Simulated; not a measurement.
Theory: DFT PBE, scalar-relativistic, plane waves, PAW. Settings: cutoff 420 eV, Γ-centred meshes spaced at most about 0.3 Å⁻¹, and about 0.25 Å⁻¹ or finer for metals (2π included), Gaussian smearing. No spin polarisation.

All energies are static (0 K, no zero-point motion).

Compare these two cells of Ga₂SnO₃, each relaxed at this level.

A. Space group R-3m (No. 166), trigonal, a = 5.942 Å, c = 8.469 Å. Ga has 3 O at 2.26 Å; around Sn lie 6 O at 2.22 Å; O is surrounded by 2 Sn at 2.22 Å and 2 Ga at 2.26 Å.

B. Space group P-3m1 (No. 164), trigonal, a = 3.048 Å, c = 12.855 Å. Around Ga lie 3 O at 1.91 Å and 3 O at 2.26 Å; Sn has 6 Sn at 3.05 Å; O on a site of symmetry 3m is surrounded by 3 Ga at 1.91 Å; around O on a site of symmetry -3m lie 6 Ga at 2.26 Å.

Task: Which would you expect to be lower, and how large is the difference?

Result: B is lower, by 0.45 eV/atom. A has space group R-3m (No. 166), 14.4 Å³/atom and no gap on its mesh; B has space group P-3m1 (No. 164), 17.2 Å³/atom and no gap. Counting O atoms around Ga and Sn (those within 1.25 times the shortest such distance or 1.15 times the sum of covalent radii, 1.27 where that leaves under three; a plus sign parts nearer from farther groups; the shortest distance is added where it exceeds 1.18 times the sum of covalent radii), A has Ga 3 from 2.3 Å, Sn 6 and B has Ga 3+3, Sn 6+6 from 4.6 Å. Both come from invented guesses.

No dispersion correction is applied, so the spacing and binding between layers, chains or molecules are poorly described (P-3m1), and this can change margins and order among such cells. Cells relaxed within their symmetry can be saddle points.
